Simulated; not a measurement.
**Structures of Be₃B: which is lowest?**

Plane-wave DFT with scalar-relativistic PAW potentials, cutoff 420 eV, Γ-centred meshes chosen by cell and gap, Gaussian smearing with energies taken to zero width. Every cell was relaxed (cell and atoms) in a run of its own, within the symmetry of its start. Functional: PBE.

Relaxed structures (starts from databases or built by putting these elements on another compound's sites):
A. P4_2/mmc, 8 atoms in the computed cell, a = 3.551 Å, c = 7.129 Å; sites (symmetry × multiplicity) Be 2mm. × 4 + mmm. × 2, B -4m2 × 2; start: built
B. Pm-3m, 4 atoms in the computed cell, a = 3.068 Å; sites (symmetry × multiplicity) Be 4/mm.m × 3, B m-3m × 1; start: built
C. Pm-3m, 4 atoms in the computed cell, a = 3.560 Å; sites (symmetry × multiplicity) Be 4/mm.m × 3, B m-3m × 1; start: built

Problem. Rank them by energy. Could pressure change the order?

Solution.
| structure | group | E − E(lowest) (meV/atom) | V (Å³/atom) | gap on mesh (eV) |
| --- | --- | --- | --- | --- |
| B | Pm-3m | 0.0 | 7.22 | 0.00 |
| A | P4_2/mmc | 31 | 11.24 | 0.00 |
| C | Pm-3m | 36 | 11.28 | 0.00 |

B is lowest, 31 meV/atom under A. The lowest is also the densest of these, so pressure wouldn't bring one of the others in at first order. Other structures may lie lower than all of these, and vibrations aren't counted.

Cost: 3 timed runs behind this (PBE cell relaxation; inputs of 4 to 8 atoms) needed 11 to 35 s of wall time each, on one thread of Arm Neoverse V1 or Arm Neoverse V2. Launch command: `dft run input.yaml --threads 1 --pin off --max-ram 2560MiB --backend cpu --events-out ev --progress --plain --runs-dir out`. The hosts were shared, so the times are rough. The program was a development build.
